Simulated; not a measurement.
Computed with DFT PBE, scalar-relativistic, plane waves, PAW. All cells share a 420 eV cutoff and Γ-centred k meshes spaced at most about 0.3 Å⁻¹ (about 0.25 or finer for metals, 2π included). No spin polarisation.

Each guess is relaxed in cell and atoms at zero pressure, on a coarse mesh first where it starts far from rest and then on a converged one. The steps can't lower the symmetry of the start, but it can rise. Energies are static (0 K, no zero-point motion).

Two unrelaxed guesses for Be₂B₃:

Guess 1.

Space group P6/mmm (No. 191). a = 2.923 Å, b = 2.923 Å, c = 3.802 Å, α = 90.00°, β = 90.00°, γ = 120.00°
| atom | site | symmetry | x | y | z |
| --- | --- | --- | --- | --- | --- |
| Be | 1a | 6/mmm | 0.0000 | 0.0000 | 0.0000 |
| Be | 1b | 6/mmm | 0.0000 | 0.0000 | 0.5000 |
| B | 3g | mmm | 0.5000 | 0.0000 | 0.5000 |

Guess 2.

Space group P6mm (No. 183). a = 3.187 Å, b = 3.187 Å, c = 4.317 Å, α = 90.00°, β = 90.00°, γ = 120.00°
| atom | site | symmetry | x | y | z |
| --- | --- | --- | --- | --- | --- |
| Be | 2b | 3m. | 0.3333 | 0.6667 | 0.7167 |
| B | 3c | 2mm | 0.5000 | 0.0000 | 0.2192 |

Question: Where do they end, and which end is lower?

Answer: Guess 2 ends lower, by 0.51 eV/atom. Guess 1: P6/mmm at 5.6 Å³/atom → P6/mmm at 9.2 Å³/atom; Guess 2: P6mm at 7.6 Å³/atom → P6/mmm at 7.8 Å³/atom. Counting B atoms around Be (those within 1.25 times the shortest such distance or 1.15 times the sum of covalent radii, 1.27 where that leaves under three; the shortest distance is added where it exceeds 1.18 times the sum of covalent radii; a slash parts the counts of unlike sites), the end of guess 1 has Be 6/12 from 2.8 Å and the end of guess 2 has Be 6. The end of guess 1 and the end of guess 2 both hold B–B nets. End of guess 1. Conventional cell: a = 3.565 Å, c = 4.200 Å. Around Be on its first site lie 2 Be at 2.10 Å; around Be on its second site lie 6 B at 1.78 Å and 2 Be at 2.10 Å; B is surrounded by 4 B at 1.78 Å and 2 Be at 1.78 Å. End of guess 2. Conventional cell: a = 3.720 Å, c = 3.263 Å. Be has 6 B at 1.95 Å and 3 Be at 2.15 Å; B is surrounded by 4 B at 1.86 Å and 4 Be at 1.95 Å.

Ends held by symmetry can be saddle points. Neither end is the lowest form computed: that has space group C2/m (No. 12) and lies 0.33 eV/atom below the better end. Even the lowest of the cells shown lies +0.36 eV/atom against the elements. Some types were kept out of the candidates beforehand, so the set may lack a known form.
